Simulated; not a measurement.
# MgZnO2 (ordered alloy on rocksalt lattice): Wannier functions and tight-binding models

Aim: build maximally localised Wannier functions for MgZnO2 (ordered alloy on rocksalt lattice) from several sets of trial orbitals, and check spreads and centres, and how well the models interpolate the bands. Plan: PBE, anion s p, 6×6×4; PBE, anion s p, 4×4×4; PBE, anion s p, 8×8×6; PBE, anion p, 6×6×4; PBE, metal d and anion p, 6×6×4; PBE, metal d, 6×6×4; r2SCAN, anion s p, 6×6×4; r2SCAN, metal d, 6×6×4; HSE06, anion s p, 6×6×4; HSE06, anion p, 6×6×4 (level, trial orbitals, Wannier mesh).

Method: plane waves, PAW.

4 further runs of the same task are left out: 4 that didn't finish.

### Step 1. The starting structure

The structure is tetragonal, space group P4/mmm (No. 123). The conventional cell has a = 2.999 Å, b = 2.999 Å, c = 4.234 Å, α = 90.00°, β = 90.00°, γ = 90.00°. Mg (site symmetry 4/mmm) has 6 O at 2.12 Å as nearest neighbours. Around O (site symmetry 4/mmm) lie 2 Mg at 2.12 Å and 4 Zn at 2.12 Å. Zn (site symmetry 4/mmm) has 6 O at 2.12 Å as nearest neighbours. Around O (site symmetry 4/mmm) lie 2 Zn at 2.12 Å and 4 Mg at 2.12 Å.

Coordinates:

```
Mg O Zn
1.0
     2.99931    0.00000    0.00000
     0.00000    2.99931    0.00000
     0.00000    0.00000    4.23405
Mg O Zn
1 2 1
Direct
  0.00000 0.00000 0.00000
  0.00000 0.00000 0.50000
  0.50000 0.50000 0.00000
  0.50000 0.50000 0.50000
```

Cell and atoms come from an earlier r2SCAN relaxation.

### Step 2. PBE, anion s p, 6×6×4

Contents of input.yaml:

```yaml
crystal:
  lattice:
    - [2.9993138504, 0.0, 0.0]
    - [0.0, 2.9993138504, 0.0]
    - [0.0, 0.0, 4.2340485933]
  atoms:
    - { symbol: Mg, position: [0.0, 0.0, 0.0] }
    - { symbol: O, position: [0.0, 0.0, 0.5] }
    - { symbol: Zn, position: [0.5, 0.5, 0.5] }
    - { symbol: O, position: [0.5, 0.5, 0.0] }
kpoints:
  mp_grid: { grid: [6, 6, 6] }
  band_path:
    path:
      - [[0.0, 0.0, 0.0], [3.61137628448e-51, 0.5, 0.0], [0.5, 0.5, 0.0], [0.0, 0.0, 0.0], [0.0, 0.0, 0.5], [3.61137628448e-51, 0.5, 0.5], [0.5, 0.5, 0.5], [0.0, 0.0, 0.5]]
      - [[3.61137628448e-51, 0.5, 0.0], [3.61137628448e-51, 0.5, 0.5]]
      - [[0.5, 0.5, 0.0], [0.5, 0.5, 0.5]]
    npoints: 10
hamiltonian:
  xc: pbe
scf:
  occupations: { method: fixed }
  n_extra_bands: 6
output:
  forces: false
  stress: false
  eigenvalues: true
  wannier:
    kmesh: [6, 6, 4]
    projections: [{ species: O, l: s, shell: 2 }, { species: O, l: p, shell: 2 }]
    minimise: true
    write_hr: true
    conv_tol: 1.0e-08
    max_iter: 3000
  write_density: true
  write_potential: true
  elf: true
  volumetric_format: npy
```

Started as:

```bash
$ dft run input.yaml --threads 4 --pin off --max-ram 3686MiB --backend cpu --events-out ev --progress --plain --runs-dir out
```

The log of the run:

```text
Warning: RAYON_NUM_THREADS=4 ignored (pool sized by the plan → 4); use --threads N
scf.n_extra_bands = 6 over 17 filled bands (N_el = 34.0): the run solves 23 bands
Engine: dft, aarch64-unknown-linux-gnu
Pseudopotentials: kind: paw
Pseudopotential: Mg, paw, valence charge 10, recommended cutoff 420 eV (normal), Mg.paw
Pseudopotential: O, paw, valence charge 6, recommended cutoff 420 eV (normal), O.paw
Pseudopotential: Zn, paw, valence charge 12, recommended cutoff 420 eV (normal), Zn.paw
Functional definition: PBE
  parameter kappa = 0.804
  parameter beta = 0.06672455060314922
  exchange = pbe_x(kappa = kappa, mu = beta*pi^2/3)
  correlation = pbe_c(beta = beta)
Crystal: 4 atoms, lattice volume = 38.089 Å³
Basis set: ecut = 420 eV, 727 PW (Γ)
Bands: 23, of which v1, the nominal top of the filled ones, is band 17 counted from 1 (16 counted from 0)
Symmetry: 16 space group operations
Space group: P4/mmm (ITA 123), of the structure as read, at distance tolerance 3.4e-5 Å
k-points: 40 of 216
Non-local potential: Mg, projectors of the file, l = 0: 3, l = 1: 2, l = 2: 1
Non-local potential: O, projectors of the file, l = 0: 2, l = 1: 2, l = 2: 1
Non-local potential: Zn, projectors of the file, l = 0: 2, l = 1: 2, l = 2: 3, l = 3: 1
PAW form: soft (Blöchl's): semilocal exchange-correlation on the pseudo side does not see the compensation charge
PAW one-centre angular grid: Mg, 110 points (default); XC on 64 Gauss nodes
PAW one-centre angular grid: O, 110 points (default); XC on 64 Gauss nodes
PAW one-centre angular grid: Zn, 590 points (default); XC on 64 Gauss nodes
Initial density: superposition of atomic densities (neutral atoms: chi_scale 0, normalization atom), corrected by the library's trained network
Initial wavefunctions: pseudopotential atomic-orbital guess
Functional: x = pbe(κ = 0.804, μ = 0.2195149727645171), c = pbe(β = 0.06672455060314922)
SCF iter   1: F=—  HF=-6380.673861 eV  |F-HF|=—  |Δ(HF+E_count)|=         —  Δρ=1.61e-3  dr2=4.42e-4  ethr=1.77e-3  ⟨swp⟩=4.8  Hψ=3845  notcnv=0  defer=143
preconditioner: auto → none  [insulator: Δε(μ)=1.665 eV  Ē_g=15.793 eV  n_scr=14 (ndim 8)  ℏωp=30.7 eV  f_vac=0.000  ε∞_Penn≈4.8]
SCF iter   2: F=—  HF=-6380.673856 eV  |F-HF|=—  |Δ(HF+E_count)|=   5.20e-6  Δρ=5.25e-4  dr2=6.05e-5  ethr=1.30e-6  ⟨swp⟩=2.1  Hψ=1832  notcnv=0  defer=158
SCF iter   3: F=—  HF=-6380.673878 eV  |F-HF|=—  |Δ(HF+E_count)|=   2.13e-5  Δρ=3.73e-4  dr2=2.11e-5  ethr=1.78e-7  ⟨swp⟩=2.0  Hψ=1315  notcnv=0  defer=139
SCF iter   4: F=—  HF=-6380.673919 eV  |F-HF|=—  |Δ(HF+E_count)|=   4.18e-5  Δρ=1.74e-4  dr2=5.84e-6  ethr=6.22e-8  ⟨swp⟩=2.1  Hψ=1306  notcnv=0  defer=154
SCF iter   5: F=—  HF=-6380.673921 eV  |F-HF|=—  |Δ(HF+E_count)|=   1.65e-6  Δρ=2.63e-5  dr2=1.57e-7  ethr=1.72e-8  ⟨swp⟩=2.0  Hψ=1286  notcnv=0  defer=156
SCF iter   6: F=-6380.673921 eV  HF=-6380.673921 eV  |F-HF|=1.18e-8  |Δ(HF+E_count)|=   1.74e-9  Δρ=7.82e-6  dr2=1.70e-8  ethr=2.94e-10  ⟨swp⟩=7.5  Hψ=3253  notcnv=0
SCF 1 converged in 6 iterations: F = -6380.673921 eV  dr2 = 1.70e-8
NSCF: frozen V_eff on 93 k-points
NSCF: frozen V_eff on 34 k-points
the Wannier pass solved 34 of the 144 points of its mesh, and has the states at the others by symmetry: states obtained by the crystal's operations at points that were solved too leave a residual of 3.16e-13 eV (read by the count's bands and the next), within 6.67e-6 eV
SCF converged after 6 iterations
Free energy (F): -6380.673921 eV
Harris-Foulkes:  -6380.673921 eV  (|F-HF|=1.18e-8)
Internal energy: -6380.673921 eV  (E = F + TS)
E sigma→0 (E₀):  -6380.673921 eV
Fermi energy:    9.819969 eV
--- Per-component energies (eV) ---
  E_band       = -210.157224
  E_kinetic    = 562.990363
  E_local      = -3314.178710  (includes V_loc(G=0)·N_el)
  E_nonlocal   = 812.443593
  E_hartree    = 1257.577088
  E_xc         = -315.639501
  E_vxc        = -280.478001  (∫ρ·V_xc dr)
  E_paw        = -2442.460194  (= ΣΔE_a)
  E_vpaw       = -506.092332  (= ΣTr[D̂ρ^β])
  E_aug_tail   = 0.004559  (compensation charges beyond the density's cutoff)
  E_ewald      = -2941.411119
  E_smearing   = -0.000000  (= −TS)
  E_closure    = -0.000000  (closes the sum)
  Σ components = -6380.673921   (vs F -6380.673921, Δ=0.00e0)
--- Band table (eV; the first three rows and the last of 40) ---
  k-point 0: bands = ["-63.6650", "-30.4263", "-30.4074", "-30.4074", "-8.7822", "-7.2347", "4.3311", "4.5246", "5.0320", "5.0320", "5.0935", "5.3395", "7.0708", "7.0708", "8.4937", "8.5188", "8.5188", "11.4830", "16.8454", "19.1300", "21.0737", "25.9401", "25.9401"]
  k-point 1: bands = ["-63.6650", "-30.4268", "-30.4074", "-30.4074", "-8.6813", "-7.3297", "4.0601", "4.5268", "4.9878", "4.9878", "5.0937", "5.5872", "7.1754", "7.1754", "8.0152", "8.4627", "8.4627", "12.2806", "16.9802", "19.2707", "20.9807", "24.8846", "25.3586"]
  k-point 2: bands = ["-63.6650", "-30.4279", "-30.4074", "-30.4074", "-8.4097", "-7.5910", "3.7203", "4.5313", "4.9072", "4.9072", "5.0942", "5.8655", "7.3699", "7.4071", "7.4071", "8.3208", "8.3208", "13.8260", "16.9194", "19.6332", "21.2642", "23.3004", "24.8638"]
  k-point 39: bands = ["-63.6598", "-30.4408", "-30.4408", "-30.4211", "-7.2719", "-7.0568", "3.9590", "4.2151", "4.2151", "5.1790", "5.1790", "5.3293", "5.5645", "6.6440", "6.6440", "6.8571", "7.6280", "16.8617", "19.6582", "19.6582", "20.6634", "21.1448", "21.1448"]
Wannier search: line search 1 of at most 3000: gauge-dependent spread (as the search counts it) 1.7714574 Å², largest recent change 1.4e-1 Å² and fall left 2.1e-4 Å² against conv_tol 1.0e-8 Å², 0 stops escaped
Wannier search: line search 100 of at most 3000: gauge-dependent spread (as the search counts it) 1.0541942 Å², largest recent change 1.5e-8 Å² and fall left 4.1e-10 Å² against conv_tol 1.0e-8 Å², 2 stops escaped
WARN: <dir> 104 periodic images of 88 elements of H(R) lie 4.88e-4 to 1.95e-3 Å beyond their element's nearest image, near the 9.77e-4 Å window within which an element is shared among its images; whether they share it moves the interpolated H(k) by 1.8e-2 eV (Frobenius norm, root mean square over the Brillouin zone); at the model's own mesh points H(k) does not change
```

Run time: 1.6 s. Hardware: 4 threads of Arm Neoverse V2, shared host; peak memory 0.32 GiB.

wannier.win names the bands that the functions span: 5-6, combinations of 7-17 (counted from 1; 17 are filled). Combinations are drawn from entangled bands, so such a model needn't follow any one band.

The head of wannier.spreads.toml:

```toml
omega_i_ang2 = 10.254971741108875
omega_d_ang2 = 0.001929083613063902
omega_od_ang2 = 1.0522640547808106
omega_total_ang2 = 11.309164879502749
least_projectability = 0.7595752895787818
b_vectors_match_mmn = true
n_iter = 123
converged = true
rejected_fitted_steps = 1
```

The functions (centres in Å, on-site energies from the top of the filled bands):

```tsv
n	x	y	z	spread (Å²)	on-site (eV)	nearest atoms	distance (Å)
1	-0.122	0.122	2.415	1.234	-7.271	O2	0.34
2	1.826	1.584	0.082	1.021	-6.906	O4	0.35
3	-0.122	0.122	1.818	1.233	-7.273	O2	0.34
4	0.290	0.035	2.117	1.945	-5.786	O2	0.29
5	-0.035	-0.290	2.117	1.945	-5.786	O2	0.29
6	1.495	1.504	-0.272	1.879	-5.267	O4	0.27
7	1.416	1.173	0.082	1.021	-6.906	O4	0.35
8	1.263	1.736	0.094	1.029	-6.990	O4	0.35
```

The largest hoppings ⟨m, 0|H|n, R⟩, one of each Hermitian pair (signs follow the phases of the functions):

```tsv
m	n	R	distance (Å)	t (eV)
1	3	0 0 0	0.60	4.511
2	8	0 0 0	0.58	-4.088
7	8	0 0 0	0.58	4.088
2	7	0 0 0	0.58	4.047
3	5	0 0 0	0.52	-3.513
3	4	0 0 0	0.52	3.513
1	4	0 0 0	0.52	-3.511
1	5	0 0 0	0.52	3.511
```

Interpolated bands at the corners of the path, eV from the top of the filled bands:

```tsv
point	e1	e2	e3	e4	e5	e6	e7	e8
Γ	-18.60	-17.05	-5.49	-2.75	-2.75	-1.33	-1.30	-1.30
X	-17.39	-17.28	-5.17	-4.59	-3.54	-2.27	-1.83	-0.18
M	-17.15	-16.99	-5.52	-5.52	-2.90	-2.68	-2.68	-2.56
Γ	-18.60	-17.05	-5.49	-2.75	-2.75	-1.33	-1.30	-1.30
Z	-17.96	-17.68	-3.88	-3.49	-2.27	-2.27	-1.60	-1.60
R	-17.31	-17.15	-7.16	-5.07	-1.77	-1.55	-0.18	-0.06
A	-17.09	-16.88	-4.64	-4.64	-3.24	-3.24	-2.96	-2.42
Z	-17.96	-17.68	-3.88	-3.49	-2.27	-2.27	-1.60	-1.60
X	-17.39	-17.28	-5.17	-4.59	-3.54	-2.27	-1.83	-0.18
R	-17.31	-17.15	-7.16	-5.07	-1.77	-1.55	-0.18	-0.06
M	-17.15	-16.99	-5.52	-5.52	-2.90	-2.68	-2.68	-2.56
A	-17.09	-16.88	-4.64	-4.64	-3.24	-3.24	-2.96	-2.42
```

Along the path each interpolated band stays within 0.01, 0.01, 0.58, 0.53, 0.35, 0.37, 0.17, 0.38 eV of the nearest computed level, from the lowest band up.

Density in a lattice plane of the grid's cell (edges 3.00 and 4.23 Å, at 0.000 of the third edge), which holds Mg and O.

Ten even steps from ' ' (0.07 e/Å³) to '@' (31.42 e/Å³):
```
##++--..                      ..--++
::::..                          ..::
                                    
                                    
                                    
                                    
                                    
....                              ..
::....                          ....
::::..                          ..::
::....                          ....
....                              ..
                                    
                                    
                                    
                                    
                                    
::::..                          ..::
##++--..                      ..--++
@@##==..                      ..==##
```
Columns run along the first of these edges and rows up along the second, over one cell in 18 and 20 even steps from the bottom left corner. Atoms in the plane (fractional): Mg at (0.00, 0.00), O at (0.00, 0.50).

ELF in the same plane.

Ten even steps from ' ' (0.02) to '@' (0.84):
```
::--====::                  ::====--
======::..                  ..::====
::::..                          ..::
                                    
==------::..              ..::------
%%%%%%##++--..          ..--++##%%%%
@@@@@@%%##++::..      ..::++##%%@@@@
@@@@@@@@%%**==..      ..==**%%@@@@@@
++**%%@@@@##==::..  ..::==##@@@@%%**
::==##@@@@##++::..  ..::++##@@@@##==
++**%%@@@@##==::..  ..::==##@@@@%%**
@@@@@@@@%%**==..      ..==**%%@@@@@@
@@@@@@%%##++::..      ..::++##%%@@@@
%%%%%%##++--..          ..--++##%%%%
==------::..              ..::------
                                    
::::..                          ..::
======::..                  ..::====
::--====::                  ::====--
..::====::                  ::====::
```
Columns run along the first of these edges and rows up along the second, over one cell in 18 and 20 even steps from the bottom left corner. Atoms in the plane (fractional): Mg at (0.00, 0.00), O at (0.00, 0.50).

Both are smooth fields of the valence electrons: close to the nuclei they are not physical.

The highest ELF values outside the cores: 0.84 in the shell around O, 0.6 Å from O.

### Step 3. PBE, anion s p, 4×4×4

input.yaml, as its differences from that of step 2:

```diff
@@ -28,3 +28,3 @@
   wannier:
-    kmesh: [6, 6, 4]
+    kmesh: [4, 4, 4]
     projections: [{ species: O, l: s, shell: 2 }, { species: O, l: p, shell: 2 }]
@@ -34,5 +34 @@
     max_iter: 3000
-  write_density: true
-  write_potential: true
-  elf: true
-  volumetric_format: npy
```

Started as:

```bash
$ dft run input.yaml --threads 4 --pin off --max-ram 3686MiB --backend cpu --events-out ev --progress --plain --runs-dir out
```

The log of the run, shortened:

```text
Warning: RAYON_NUM_THREADS=4 ignored (pool sized by the plan → 4); use --threads N
scf.n_extra_bands = 6 over 17 filled bands (N_el = 34.0): the run solves 23 bands
[...]
Pseudopotentials: kind: paw
Pseudopotential: Mg, paw, valence charge 10, recommended cutoff 420 eV (normal), Mg.paw
Pseudopotential: O, paw, valence charge 6, recommended cutoff 420 eV (normal), O.paw
Pseudopotential: Zn, paw, valence charge 12, recommended cutoff 420 eV (normal), Zn.paw
Functional definition: PBE
[...]
Crystal: 4 atoms, lattice volume = 38.089 Å³
Basis set: ecut = 420 eV, 727 PW (Γ)
[...]
[... band rows left out ...]
[...]
Wannier search: line search 1 of at most 3000: gauge-dependent spread (as the search counts it) 1.6994424 Å², largest recent change 1.0e-1 Å² and fall left 1.5e-4 Å² against conv_tol 1.0e-8 Å², 0 stops escaped
Wannier search: line search 100 of at most 3000: gauge-dependent spread (as the search counts it) 1.0122360 Å², largest recent change 3.0e-7 Å² and fall left 2.7e-8 Å² against conv_tol 1.0e-8 Å², 1 stop escaped
WARN: <dir> 26 periodic images of 26 elements of H(R) lie 4.88e-4 to 1.95e-3 Å beyond their element's nearest image, near the 9.77e-4 Å window within which an element is shared among its images; whether they share it moves the interpolated H(k) by 7.8e-3 eV (Frobenius norm, root mean [...]
```

Wall time 1.3 s (4 threads of Arm Neoverse V2, shared host); peak memory 0.31 GiB.

wannier.win names the bands that the functions span: 5-6, combinations of 7-17 (counted from 1; 17 are filled). Combinations are drawn from entangled bands, so such a model needn't follow any one band.

The head of wannier.spreads.toml:

```toml
omega_i_ang2 = 8.787692067149294
omega_d_ang2 = 0.001814264221400288
omega_od_ang2 = 1.0104213149410437
omega_total_ang2 = 9.799927646311739
least_projectability = 0.7409970651908498
b_vectors_match_mmn = true
n_iter = 112
converged = true
rejected_fitted_steps = 0
```

The functions (centres in Å, on-site energies from the top of the filled bands):

```tsv
n	x	y	z	spread (Å²)	on-site (eV)	nearest atoms	distance (Å)
1	0.120	0.120	2.426	1.030	-7.584	O2	0.35
2	1.172	1.583	0.081	0.918	-6.810	O4	0.35
3	0.120	0.120	1.808	1.029	-7.586	O2	0.35
4	-0.291	0.029	2.117	1.650	-5.461	O2	0.29
5	0.029	-0.291	2.117	1.650	-5.461	O2	0.29
6	1.509	1.510	-0.283	1.669	-5.438	O4	0.28
7	1.736	1.731	0.107	0.936	-6.977	O4	0.35
8	1.577	1.171	0.080	0.917	-6.802	O4	0.35
```

Along the path each interpolated band stays within 0.04, 0.00, 0.58, 0.53, 0.35, 0.44, 0.17, 0.30 eV of the nearest computed level, from the lowest band up.

### Step 4. PBE, anion s p, 8×8×6

input.yaml, as its differences from that of step 3:

```diff
@@ -28,3 +28,3 @@
   wannier:
-    kmesh: [4, 4, 4]
+    kmesh: [8, 8, 6]
     projections: [{ species: O, l: s, shell: 2 }, { species: O, l: p, shell: 2 }]
@@ -34 +34,5 @@
     max_iter: 3000
+  write_density: true
+  write_potential: true
+  elf: true
+  volumetric_format: npy
```

Started as:

```bash
$ dft run input.yaml --threads 4 --pin off --max-ram 3686MiB --backend cpu --events-out ev --progress --plain --runs-dir out
```

The log of the run, shortened:

```text
Warning: RAYON_NUM_THREADS=4 ignored (pool sized by the plan → 4); use --threads N
scf.n_extra_bands = 6 over 17 filled bands (N_el = 34.0): the run solves 23 bands
[...]
Pseudopotentials: kind: paw
Pseudopotential: Mg, paw, valence charge 10, recommended cutoff 420 eV (normal), Mg.paw
Pseudopotential: O, paw, valence charge 6, recommended cutoff 420 eV (normal), O.paw
Pseudopotential: Zn, paw, valence charge 12, recommended cutoff 420 eV (normal), Zn.paw
[...]
SCF converged after 6 iterations
Free energy (F): -6380.673921 eV
[...]
E sigma→0 (E₀):  -6380.673921 eV
Fermi energy:    9.819969 eV
[...]
--- Band table (eV; the first three rows and the last of 40) ---
[... band rows left out ...]
[...]
Wannier search: line search 1 of at most 3000: gauge-dependent spread (as the search counts it) 1.8472065 Å², largest recent change 2.0e-1 Å² and fall left 2.1e-4 Å² against conv_tol 1.0e-8 Å², 0 stops escaped
```

It took 2.4 s on 4 threads of Arm Neoverse V2, shared host; peak memory 0.38 GiB.

wannier.win names the bands that the functions span: 5-6, combinations of 7-17 (counted from 1; 17 are filled). Combinations are drawn from entangled bands, so such a model needn't follow any one band.

The head of wannier.spreads.toml:

```toml
omega_i_ang2 = 12.30169564950478
omega_d_ang2 = 0.0019659609684696392
omega_od_ang2 = 1.1165509882090858
omega_total_ang2 = 13.420212598682335
least_projectability = 0.7269046659557884
b_vectors_match_mmn = true
n_iter = 67
converged = true
rejected_fitted_steps = 1
```

The functions (centres in Å, on-site energies from the top of the filled bands):

```tsv
n	x	y	z	spread (Å²)	on-site (eV)	nearest atoms	distance (Å)
1	-0.215	-0.183	2.241	2.042	-6.450	O2	0.31
2	1.818	1.383	0.078	1.180	-7.030	O4	0.35
3	-0.004	-0.006	1.773	1.186	-6.971	O2	0.34
4	0.271	-0.090	2.229	2.078	-6.365	O2	0.31
5	-0.049	0.282	2.225	2.089	-6.337	O2	0.31
6	1.498	1.497	-0.246	2.483	-4.924	O4	0.25
7	1.238	1.284	0.083	1.183	-7.077	O4	0.35
8	1.445	1.835	0.076	1.179	-7.002	O4	0.35
```

Along the path each interpolated band stays within 0.01, 0.01, 0.51, 0.63, 0.32, 0.36, 0.12, 0.32 eV of the nearest computed level, from the lowest band up.

[end of part 1 of 4]
